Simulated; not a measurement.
ZnF2 (1T monolayer) was relaxed with 5 functionals in a plane-wave code, cell and atoms free, the symmetry of the start kept (meshes: PBE 12×12×1, r2SCAN 12×12×1, PBEsol 12×12×1, LDA 12×12×1, HSE06 6×6×1). Note: simulated data, non-magnetic, for a generated structure that need not be the stable one.

The r2SCAN result:
```xyz
3
Lattice="3.1170 0.0000 0.0000 -1.5585 2.6994 0.0000 0.0000 0.0000 27.7026" Properties=species:S:1:pos:R:3 pbc="T T F"
Zn    0.0000    0.0000    9.0000
F     0.0000    1.7996    9.9674
F     1.5585    0.8998    8.0326
```
The sheet repeats along a and b alone.

In-plane lattice: a = 3.117 Å, b = 3.117 Å, γ = 120.0°; thickness between the outer nuclei 1.93 Å. Zn is surrounded by 6 F at 2.04 Å; F is surrounded by 3 Zn at 2.04 Å.

Problem. How does the cell change with PBEsol?

Solution. a = 3.120 Å; the area differs by +0.2 % from r2SCAN's. Zn has 6 F at 2.05 Å; F has 3 Zn at 2.05 Å.

Problem. How does the cell change with LDA?

Solution. a = 3.072 Å; the area differs by -2.9 % from r2SCAN's. Zn is surrounded by 6 F at 2.02 Å; F is surrounded by 3 Zn at 2.02 Å.

Problem. Held at the r2SCAN cell, what mean stress do LDA and PBE find, and does its sign point to their own minimum?

Solution. Yes. LDA -2.26 N/m, and its relaxed area is -2.9 % from r2SCAN's; PBE +2.80 N/m, and its relaxed area is +3.8 % from r2SCAN's. Compression counts positive, so a positive stress asks for a larger cell.

Time and hardware: 7 timed runs behind this (inputs of 3 atoms) took 2.7 to 73 s of wall time each (median 6.5 s), on 2 threads of AMD EPYC 7R13 (Zen 3), plus one NVIDIA H100 GPU for 5 of the runs. For example: LDA single point, 2.7 s on 2 threads; HSE06 relaxation, 73 s on one NVIDIA H100 GPU, with 2 threads. The times give a sense of scale, and aren't a controlled comparison. The hosts were shared, so the times are rough. The program was a development build.
